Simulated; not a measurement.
Level of theory: DFT PBE, scalar-relativistic, plane waves, PAW. All cells share a 420 eV cutoff and Γ-centred k meshes spaced about 0.3 Å⁻¹ or finer (0.25 for metals, 2π included). No spin polarisation in the final relaxations.

These are static total energies at zero pressure. All come from trial cells, and lower structures may exist.

Question: Order these relaxed structures of VMoN2 by energy, lowest first, with the energy over the lowest of them.
A.

```xyz
4
Lattice="1.4265 0.8236 5.3578 -1.4265 0.8236 5.3578 0.0000 -1.6472 5.3578" Properties=species:S:1:pos:R:3 pbc="T T T"
V     0.0000    0.0000    2.6820
Mo    0.0000    0.0000   16.0679
N     0.0000    0.0000   12.0833
N     0.0000    0.0000    9.3518
```

B.

```xyz
4
Lattice="2.8095 0.0000 0.0000 -1.4047 2.4331 0.0000 0.0000 0.0000 5.4881" Properties=species:S:1:pos:R:3 pbc="T T T"
V     0.0000    0.0000    0.0000
Mo    0.0000    0.0000    2.7440
N     1.4047    0.8110    4.1980
N     0.0000    1.6220    1.2901
```

C.

```xyz
4
Lattice="2.8187 0.0000 0.0000 -1.4093 2.4410 0.0000 0.0000 0.0000 5.4721" Properties=species:S:1:pos:R:3 pbc="T T T"
V     0.0000    0.0000    0.0000
Mo    0.0000    0.0000    2.7360
N     0.0000    1.6274    4.1525
N     0.0000    1.6274    1.3196
```

Answer: C (0 meV/atom), B (17 meV/atom), A (99 meV/atom). Forms: C V and Mo ordered on tungsten carbide sites, P-6m2; B P-3m1; A R3m. Counting N atoms around Mo and V (those within 1.25 times the shortest such distance or 1.15 times the sum of covalent radii, 1.27 where that leaves under three): C has V 6, Mo 6; B has V 6, Mo 6; A has V 6, Mo 6.

With atoms moved at random, P-6m2 came back. Without a clear test, and held by symmetry: P-3m1 and R3m. Some structure types and database cells were kept out of the candidates from the start, so a known form may be missing.

Cost: 6 of the runs behind this (PBE cell relaxation; inputs of 4 atoms) took 18 to 87 s of wall time each (median 42 s), on one thread of Intel Xeon Platinum 8488C (Sapphire Rapids). Launch command: `dft run input.yaml --threads 1 --pin off --max-ram 2560MiB --backend cpu --events-out ev --progress --plain --runs-dir out`. The hosts were shared with other jobs. The program was a development build.
